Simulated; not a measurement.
Input (lattice in Å, positions in fractions of it; a bare `kind: paw` takes the build's default datasets)
```yaml
crystal:
  lattice:
    - [4.131605213206, 0.0, 0.0]
    - [0.0, 4.131605213206, 0.0]
    - [0.0, 0.0, 4.131605213206]
  atoms:
    - { symbol: B, position: [0.25, 0.25, 0.25] }
    - { symbol: B, position: [0.75, 0.75, 0.25] }
    - { symbol: B, position: [0.75, 0.25, 0.75] }
    - { symbol: B, position: [0.25, 0.75, 0.75] }
    - { symbol: O, position: [0.5, 0, 0] }
    - { symbol: O, position: [0, 0.5, 0] }
    - { symbol: O, position: [0, 0, 0.5] }
    - { symbol: O, position: [0.5, 0.5, 0] }
    - { symbol: O, position: [0.5, 0, 0.5] }
    - { symbol: O, position: [0, 0.5, 0.5] }
kpoints:
  mp_grid: { grid: [13, 13, 13] }
hamiltonian:
  xc: pbe
  pseudopotentials: { kind: paw }
scf:
  occupations: { method: fermi_dirac, width: 0.061225619053 }
output:
  forces: true
  stress: true
```

Level of theory: PBE, plane waves, PAW datasets (generated soft set 1).

(1) Does this run converge?

Answers

(1) Yes, in 9 iterations.

This cubic structure is a model: it isn't the usual form of the substance at ambient conditions, and such phases are metastable or hypothetical.
